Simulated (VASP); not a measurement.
# Sc (an interface model) in VASP: further runs

Runs on Sc (an interface model). Level: PBE. Tasks: relaxation of cell and atoms, single point.

Program: VASP 6.6.1. These are calculated values, not measurements. Logs are shortened: lines on timing, memory, paths and dates and some standing lists are left out, and cuts for length are marked.

### Step 1. The structure

The cell holds a interface, 18 atoms: a = 3.319 Å, b = 3.319 Å, c = 46.490 Å, α = 90.00°, β = 90.00°, γ = 120.00°.

The cell was built by a generator and needn't be a form met in nature.

### Step 2. Relaxation of cell and atoms, PBE

INCAR

```
SYSTEM = Sc
PREC = Accurate
ENCUT = 520
EDIFF = 1E-7
ISMEAR = 1
SIGMA = 0.1
LREAL = .FALSE.
LASPH = .TRUE.
NELM = 120
ALGO = Fast
ISIF = 3
LWAVE = .FALSE.
LCHARG = .FALSE.
GGA = PE
IBRION = 2
NSW = 90
EDIFFG = -0.01
LATTICE_CONSTRAINTS = .FALSE. .FALSE. .TRUE.
KPAR = 4
```

KPOINTS

```
Automatic mesh
0
G
  16 16 2
  0 0 0
```

POSCAR

```
Sc
1.0
    3.3185146300      0.0000000000      0.0000000000
   -1.6592573100      2.8739180000      0.0000000000
    0.0000000000      0.0000000000     46.4896499000
Sc
18
Direct
    0.0000000000      0.0000000000      0.0000000000
    0.3333330000      0.6666670000      0.0555555600
    0.0000000000      0.0000000000      0.1111111100
    0.3333330000      0.6666670000      0.1666666700
    0.0000000000      0.0000000000      0.2222222200
    0.3333330000      0.6666670000      0.2777777800
    0.6666670000      0.3333330000      0.3333333300
    0.0000000000      0.0000000000      0.3888888900
    0.6666670000      0.3333330000      0.4444444400
    0.0000000000      0.0000000000      0.5000000000
    0.6666670000      0.3333330000      0.5555555600
    0.0000000000      0.0000000000      0.6111111100
    0.3333330000      0.6666670000      0.6666666700
    0.6666670000      0.3333330000      0.7222222200
    0.3333330000      0.6666670000      0.7777777800
    0.6666670000      0.3333330000      0.8333333300
    0.3333330000      0.6666670000      0.8888888900
    0.6666670000      0.3333330000      0.9444444400
```

Potentials or basis: VASP PAW PBE potentials, release 64 (Sc_sv).

Started as:

```
$ cat potpaw_PBE.64/Sc_sv/POTCAR > POTCAR
$ mpirun -np 4 vasp_std > vasp.out
```

OUTCAR:

```text
SYSTEM = Sc
   PREC = Accurate
   ENCUT = 520
   EDIFF = 1E-7
   ISMEAR = 1
   LREAL = .FALSE.
   LASPH = .TRUE.
   NELM = 120
   ISIF = 3
   GGA = PE
   IBRION = 2
   NSW = 90
   EDIFFG = -0.01

 ion  position               nearest neighbor table
   1  0.000  0.000  0.000-   2 3.22  18 3.22  18 3.22   2 3.22  18 3.22   2 3.22
   2  0.333  0.667  0.056-   3 3.22   1 3.22   3 3.22   3 3.22   1 3.22   1 3.22
   3  0.000  0.000  0.111-   2 3.22   4 3.22   2 3.22   2 3.22   4 3.22   4 3.22
   4  0.333  0.667  0.167-   5 3.22   3 3.22   5 3.22   5 3.22   3 3.22   3 3.22
   5  0.000  0.000  0.222-   4 3.22   6 3.22   4 3.22   4 3.22   6 3.22   6 3.22
   6  0.333  0.667  0.278-   7 3.22   7 3.22   5 3.22   5 3.22   5 3.22   7 3.22
[... 10 lines left out ...]
  17  0.333  0.667  0.889-  18 3.22  18 3.22  16 3.22  16 3.22  18 3.22  16 3.22
  18  0.667  0.333  0.944-  17 3.22  17 3.22   1 3.22   1 3.22   1 3.22  17 3.22

  LATTYP: Found a hexagonal cell.
 ALAT       =     3.3185146300
 C/A-ratio  =    14.0091743094

  Lattice vectors:

 A1 = (   3.3185146300,   0.0000000000,   0.0000000000)
 A2 = (  -1.6592573100,   2.8739180000,   0.0000000000)
 A3 = (   0.0000000000,   0.0000000000,  46.4896499000)

Analysis of symmetry for initial positions (statically):
=====================================================================
 Subroutine PRICEL returns following result:

  LATTYP: Found a trigonal (rhomboedric) cell.
 ALAT       =    15.6145415001
 COS(alpha) =     0.9774160965

  Lattice vectors:

 A1 = (   0.0000016559,  -1.9159462913,  15.4965498117)
 A2 = (   1.6592539982,   0.9579745826,  15.4965502766)
 A3 = (  -1.6592556541,   0.9579717087,  15.4965498117)

   3 primitive cells build up your supercell.

 Routine SETGRP: Setting up the symmetry group for a
 hexagonal supercell.

 Subroutine GETGRP returns: Found 12 space group operations
 (whereof  6 operations were pure point group operations)
 out of a pool of 24 trial point group operations.

The static configuration has the point symmetry C_3v.
 The point group associated with its full space group is D_3d.

Analysis of symmetry for dynamics (positions and initial velocities):
=====================================================================
 Subroutine PRICEL returns following result:

  LATTYP: Found a trigonal (rhomboedric) cell.
 ALAT       =    15.6145415001
 COS(alpha) =     0.9774160965

  Lattice vectors:

 A1 = (   0.0000016559,  -1.9159462913,  15.4965498117)
 A2 = (   1.6592539982,   0.9579745826,  15.4965502766)
 A3 = (  -1.6592556541,   0.9579717087,  15.4965498117)

   3 primitive cells build up your supercell.

 Routine SETGRP: Setting up the symmetry group for a
 hexagonal supercell.

 Subroutine GETGRP returns: Found 12 space group operations
 (whereof  6 operations were pure point group operations)
 out of a pool of 24 trial point group operations.

The dynamic configuration has the point symmetry C_3v.
 The point group associated with its full space group is D_3d.

 Subroutine INISYM returns: Found 12 space group operations
 (whereof  6 operations are pure point group operations),
 and found     3 'primitive' translations

----------------------------------------------------------------------------------------

                                     Primitive cell

  volume of cell :     147.7926

  direct lattice vectors                    reciprocal lattice vectors
     0.000001656 -1.915946291 15.496549812     0.000000298 -0.347956868  0.021510164
     1.659253998  0.957974583 15.496550277     0.301339937  0.173978692  0.021510164
    -1.659255654  0.957971709 15.496549812    -0.301340245  0.173978171  0.021510164

  length of vectors
    15.614541500 15.614541607 15.614541146     0.348621096  0.348621614  0.348621620

  position of ions in fractional coordinates (direct lattice)
     0.000000000  0.000000000  0.000000000
     0.388888890  0.388888890  0.388888890
     0.111111110  0.111111110  0.111111110
     0.500000000  0.500000000  0.500000000
     0.222222220  0.222222220  0.222222220
     0.611111110  0.611111110  0.611111110

  ion indices of the primitive-cell ions
   primitive index   ion index
                 1           1
                 2           8
                 3           3
                 4           4
                 5           5
                 6          12

----------------------------------------------------------------------------------------

 KPOINTS: Automatic mesh

Automatic generation of k-mesh.
 Grid dimensions read from file:
 generate k-points for:   16   16    2

 Generating k-lattice:

  Cartesian coordinates                     Fractional coordinates (reciprocal lattice)
     0.018833727  0.010873657  0.000000000     0.062500000 -0.000000000  0.000000000
     0.000000000  0.021747315  0.000000000     0.000000000  0.062500000  0.000000000
     0.000000000  0.000000000  0.010755082     0.000000000  0.000000000  0.500000000

  Length of vectors
     0.021747315  0.021747315  0.010755082

  Shift w.r.t. Gamma in fractional coordinates (k-lattice)
     0.000000000  0.000000000  0.000000000

 Subroutine IBZKPT returns following result:
 ===========================================

 Found     60 irreducible k-points:

 Following reciprocal coordinates:
            Coordinates               Weight
  0.000000  0.000000  0.000000      1.000000
  0.062500  0.000000  0.000000      6.000000
  0.125000  0.000000  0.000000      6.000000
  0.187500  0.000000  0.000000      6.000000
  0.250000  0.000000  0.000000      6.000000
  0.312500  0.000000  0.000000      6.000000
[... 16 lines left out ...]
  0.187500  0.187500  0.000000      6.000000
  0.250000  0.187500  0.000000     12.000000
 [... further k-points ...]
   k-points           NKPTS =     60   k-points in BZ     NKDIM =     60   number of bands    NBANDS=    118
   number of dos      NEDOS =    301   number of ions     NIONS =     18
   total plane-waves  NPLWV = 274400
   dimension x,y,z NGX =    28 NGY =   28 NGZ =  350
   dimension x,y,z NGXF=    56 NGYF=   56 NGZF=  700
   ions per type =              18
   NGX,Y,Z   is equivalent  to a cutoff of  14.03, 14.03, 12.52 a.u.
   NGXF,Y,Z  is equivalent  to a cutoff of  28.05, 28.05, 25.03 a.u.
 SYSTEM =  Sc
   PREC   = accura    normal or accurate (medium, high low for compatibility)
   ISTART =      0    job   : 0-new  1-cont  2-samecut
   ICHARG =      2    charge: 1-file 2-atom 10-const
   ISPIN  =      1    spin polarized calculation?
   LNONCOLLINEAR =      F non collinear calculations
   LSORBIT =      F    spin-orbit coupling
   LASPH  =      T    aspherical Exc in radial PAW
   ENCUT  =  520.0 eV  38.22 Ry    6.18 a.u.   6.17  6.17 86.44*2*pi/ulx,y,z
   NELM   =    120;   NELMIN=  2; NELMDL= -5     # of ELM steps
   EDIFF  = 0.1E-06   stopping-criterion for ELM
   LREAL  =      F    real-space projection
   EDIFFG = -.1E-01   stopping-criterion for IOM
   NSW    =     90    number of steps for IOM
   IBRION =      2    ionic relax: 0-MD 1-quasi-New 2-CG
   NFREE  =      1    steps in history (QN), initial steepest desc. (CG)
   ISIF   =      3    stress and relaxation
   ISYM   =      2    0-nonsym 1-usesym 2-fastsym
   POTIM  = 0.5000    time-step for ionic-motion
   TEBEG  =    0.0;   TEEND  =   0.0 temperature during run
   PSTRESS=    0.0 pullay stress
   NELECT =     198.0000    total number of electrons
   NUPDOWN=      -1.0000    fix difference up-down
   EMIN   =  10.00;   EMAX   =-10.00  energy-range for DOS
   EFERMI =   0.00;   METHOD = LEGACY
   ISMEAR =     1;   SIGMA  =   0.10  broadening in eV -4-tet -1-fermi 0-gaus
   EFERMI_NEDOS =   21; number of points for ismear=-14 and -15
   IALGO  =     68    algorithm
   IMIX   =      4    mixing-type and parameters
     AMIX     =   0.40;   BMIX     =  1.00
     AMIX_MAG =   1.60;   BMIX_MAG =  1.00
  volume/ion in A,a.u.               =      24.63       166.23
  Fermi-wavevector in a.u.,A,eV,Ry     =   1.251330  2.364670 21.304358  1.565826
  Thomas-Fermi vector in A             =   2.385282
   LORBIT       =      0    0 simple, 1 ext, 2 COOP (PROOUT), +10 PAW based schemes
   GGA     = PE    functional components
   LHFCALC =     F    Hartree Fock is set to
   AEXX    =    0.0000 exact exchange contribution
   IVDW    =     0    specifies the selected vdW correction
   LEPSILON=     F    determine dielectric tensor
   LRPA    =     F    only Hartree local field effects (RPA)
 conjugate gradient relaxation of ions
 non-spin polarized calculation
 RMM-DIIS sequential band-by-band and
 Methfessel and Paxton  Order N= 1 SIGMA  =   0.10
  energy-cutoff  :      520.00
  volume of cell :      443.38
 maximum number of plane-waves:     11993
 NGX is ok and might be reduce to    28
   NGX = 13   NGY = 13   NGZ =173

--------------------------------------- Ionic step        1  -------------------------------------------

 number of electron     197.9999999 magnetization

 Free energy of the ion-electron system (eV)
  ---------------------------------------------------
  ext. energy  EPLUGINS =         0.00000000
  ---------------------------------------------------
  free energy    TOTEN  =      -112.15910970 eV

  energy without entropy =     -112.15784945  energy(sigma->0) =     -112.15868962

------------------------ aborting loop because EDIFF is reached ----------------------------------------

  FORCE on cell =-STRESS in cart. coord.  units (eV):
  Direction    XX          YY          ZZ          XY          YZ          ZX
  --------------------------------------------------------------------------------------
  -------------------------------------------------------------------------------------
  Total       -0.8718159     -0.8718159      1.6254951     -0.0000000      0.0000000      0.0000000
  in kB       -3.1503658     -3.1503659      5.8738367     -0.0000000      0.0000000      0.0000000
  external PRESSURE =      -0.1422983 kB  Pullay stress =       0.0000000 kB
[... 349 lines left out ...]
  energy  without entropy=     -112.1743301636  energy(sigma->0) =     -112.17606621

--------------------------------------- Ionic step        8  -------------------------------------------

 number of electron     198.0000001 magnetization

 Free energy of the ion-electron system (eV)
  ---------------------------------------------------
  ext. energy  EPLUGINS =         0.00000000
  ---------------------------------------------------
  free energy    TOTEN  =      -112.17753852 eV

  energy without entropy =     -112.17460809  energy(sigma->0) =     -112.17656171

 E-fermi :   3.6701     XC(G=0):  -9.8538

 val. band max:        3.6699857409   @ k =   0.4375   0.0625   0.0000
 cond. band min:       3.6713910074   @ k =   0.1875   0.0000   0.5000
 fundamental gap:      0.0014052666
 Fermi energy:         3.6700696987

 k-point     1 :       0.0000    0.0000    0.0000
  band No.  band energies     occupation
      1     -45.8185      2.00000
      2     -45.8185      2.00000
      3     -45.8184      2.00000
      4     -45.7906      2.00000
      5     -45.7906      2.00000
      6     -45.7905      2.00000
[... 2725 lines left out ...]
    110       4.1974     -0.00000
    111       4.2429     -0.00000

 [... further k-points ...]

 [bands above 111 left out]

------------------------ aborting loop because EDIFF is reached ----------------------------------------

  FORCE on cell =-STRESS in cart. coord.  units (eV):
  Direction    XX          YY          ZZ          XY          YZ          ZX
  --------------------------------------------------------------------------------------
  -------------------------------------------------------------------------------------
  Total       -1.3281456     -1.3281456     -0.0879813     -0.0000000      0.0000000      0.0000000
  in kB       -4.7697070     -4.7697070     -0.3159631     -0.0000000      0.0000000      0.0000000
  external PRESSURE =      -3.2851257 kB  Pullay stress =       0.0000000 kB
[... 33 lines left out ...]
  FREE ENERGIE OF THE ION-ELECTRON SYSTEM (eV)
  ---------------------------------------------------
  free  energy   TOTEN  =      -112.1775385228 eV

  energy  without entropy=     -112.1746080889  energy(sigma->0) =     -112.17656171

 reached required accuracy - stopping structural energy minimisation
```

Wall time 2.5 h (4 MPI ranks of Intel Xeon 6975P-C (Granite Rapids), shared host); peak memory 2.1 GiB.

Results:

```yaml
Free_energy: -112.1775 eV
Relaxed_volume: 24.79 Å³/atom
Relaxed_cell: a = 3.319 Å, b = 3.319 Å, c = 46.779 Å, α = 90.00°, β = 90.00°, γ = 120.00°
Space_group_after_relaxing_to_0.05_Å: R-3m (No. 166)
Energy_gained_by_relaxing: 1.0 meV/atom
Ionic_steps: 8
Pressure_after_relaxing: -0.3 GPa
Largest_force_after_relaxing: 0.009 eV/Å
Band_gap_on_the_k_mesh: none (metal or under the smearing width)
```

Forces in eV/Å, atoms in the order of the input:
```
Sc   0.000  0.000 -0.009
Sc   0.000  0.000  0.009
Sc   0.000  0.000  0.005
Sc   0.000  0.000 -0.005
Sc   0.000  0.000 -0.009
Sc   0.000  0.000  0.009
Sc   0.000  0.000 -0.009
Sc   0.000  0.000  0.009
Sc   0.000  0.000  0.005
Sc   0.000  0.000 -0.005
Sc   0.000  0.000 -0.009
Sc   0.000  0.000  0.009
Sc   0.000  0.000 -0.009
Sc   0.000  0.000  0.009
Sc   0.000  0.000  0.005
Sc   0.000  0.000 -0.005
Sc   0.000  0.000 -0.009
Sc   0.000  0.000  0.009
```

Step by step:
| step | energy change (eV) | largest force (eV/Å) | pressure (GPa) | volume (Å³) |
| --- | --- | --- | --- | --- |
| 1 | 0.0000 | 0.0900 | -0.01 | 443.38 |
| 2 | -0.0084 | 0.0704 | -0.25 | 445.31 |
| 3 | -0.0105 | 0.0553 | -0.47 | 447.28 |
| 4 | -0.0106 | 0.0575 | -0.43 | 446.95 |
| 5 | -0.0135 | 0.0458 | -0.40 | 446.62 |
| 6 | -0.0169 | 0.0433 | -0.29 | 445.78 |
| 7 | -0.0178 | 0.0277 | -0.31 | 445.92 |
| 8 | -0.0184 | 0.0088 | -0.33 | 446.13 |

Final structure:
```
CELL_PARAMETERS angstrom
3.31851 0.00000 0.00000
-1.65926 2.87392 0.00000
0.00000 0.00000 46.77852
ATOMIC_POSITIONS crystal
Sc 0.00000 0.00000 0.00057
Sc 0.33333 0.66667 0.05620
Sc 0.00000 0.00000 0.11119
Sc 0.33333 0.66667 0.16659
Sc 0.00000 0.00000 0.22158
Sc 0.33333 0.66667 0.27721
Sc 0.66667 0.33333 0.33391
Sc 0.00000 0.00000 0.38953
Sc 0.66667 0.33333 0.44452
Sc 0.00000 0.00000 0.49993
Sc 0.66667 0.33333 0.55491
Sc 0.00000 0.00000 0.61054
Sc 0.33333 0.66667 0.66724
Sc 0.66667 0.33333 0.72287
Sc 0.33333 0.66667 0.77785
Sc 0.66667 0.33333 0.83326
Sc 0.33333 0.66667 0.88825
Sc 0.66667 0.33333 0.94387
```

### Step 3. Single point, PBE

This run uses another cell than the first one, of 24.79 Å³/atom, 1.006 times its volume.

INCAR

```
PREC     = Accurate       # precision mode
ENCUT    = 520            # plane-wave cutoff, eV
EDIFF    = 1E-7           # SCF threshold, eV
ISMEAR   = 1              # smearing method
SIGMA    = 0.1            # smearing width, eV
LREAL    = False          # projectors in reciprocal space
LASPH    = True           # aspherical terms in the spheres
NELM     = 100            # most SCF steps
ALGO     = Fast           # electronic algorithm
ISIF     = 2              # what is computed and relaxed
LWAVE    = False          # write WAVECAR
LCHARG   = False          # write CHGCAR
GGA      = PE             # functional
KPAR     = 4
```

KPOINTS

```
regular mesh
0
Gamma
  16 16 2
```

POSCAR

```
Sc                                      
1.0
    3.3185146300      0.0000000000      0.0000000000
   -1.6592573100      2.8739180000      0.0000000000
    0.0000000000      0.0000000000     46.7785191354
  Sc            
    18
Direct
     1.0000000000000000    0.0000000000000000    0.0005726767236546
     0.3333330000000032    0.6666669999999968    0.0561988899283463
     0.0000000000000000    0.0000000000000000    0.1111857630611827
     0.3333330000000032    0.6666669999999968    0.1665920169388182
     0.0000000000000000    0.0000000000000000    0.2215788900716547
     0.3333330000000032    0.6666669999999968    0.2772051032763463
     0.6666669999999968    0.3333330000000032    0.3339060067236568
     0.0000000000000000    0.0000000000000000    0.3895322199283413
     0.6666669999999968    0.3333330000000032    0.4445190930611777
     0.0000000000000000    0.0000000000000000    0.4999253469388203
     0.6666669999999968    0.3333330000000032    0.5549122300716577
     0.0000000000000000    0.0000000000000000    0.6105384332763484
     0.3333330000000032    0.6666669999999968    0.6672393467236526
     0.6666669999999968    0.3333330000000032    0.7228655499283433
     0.3333330000000032    0.6666669999999968    0.7778524330611807
     0.6666669999999968    0.3333330000000032    0.8332586769388224
     0.3333330000000032    0.6666669999999968    0.8882455600716527
     0.6666669999999968    0.3333330000000032    0.9438717632763434
```

Potentials or basis: VASP PAW PBE potentials, release 64 (Sc_sv).

Started as:

```
$ cat potpaw_PBE.64/Sc_sv/POTCAR > POTCAR
$ mpirun -np 4 vasp_std > vasp.out
```

Run time: 42 min. Hardware: 4 MPI ranks of Intel Xeon 6975P-C (Granite Rapids), shared host; peak memory 2 GiB.

It converged, with:

| Property | Result |
| --- | --- |
| Free energy | -112.1787 eV |
| Pressure | -0.3 GPa |
| Largest force | 0.009 eV/Å |
| Band gap on the k mesh | none (metal or under the smearing width) |

Forces on the atoms (eV/Å):
```
Sc   0.000  0.000 -0.009
Sc   0.000  0.000  0.007
Sc   0.000  0.000  0.004
Sc   0.000  0.000 -0.004
Sc   0.000  0.000 -0.007
Sc   0.000  0.000  0.009
Sc   0.000  0.000 -0.009
Sc   0.000  0.000  0.007
Sc   0.000  0.000  0.004
Sc   0.000  0.000 -0.004
Sc   0.000  0.000 -0.007
Sc   0.000  0.000  0.009
Sc   0.000  0.000 -0.009
Sc   0.000  0.000  0.007
Sc   0.000  0.000  0.004
Sc   0.000  0.000 -0.004
Sc   0.000  0.000 -0.007
Sc   0.000  0.000  0.009
```

Stress tensor (GPa, compression positive):
```
-0.47  0.00  0.00
 0.00 -0.47  0.00
 0.00  0.00 -0.03
```

Levels at points of the mesh, in eV from the Fermi level:
```csv
k point,band 96,band 97,band 98,band 99,band 100,band 101,band 102,band 103
"(0.00, 0.00, 0.00)",0.63,0.63,0.80,0.80,1.06,1.06,1.31,1.38
"(0.50, 0.00, 0.00)",-0.45,-0.29,-0.29,-0.28,-0.17,-0.16,-0.16,-0.12
"(0.00, 0.00, 0.50)",0.59,0.70,0.70,0.92,0.93,1.20,1.20,1.43
"(0.50, 0.00, 0.50)",-0.47,-0.31,-0.27,-0.27,-0.19,-0.19,-0.14,-0.08
```
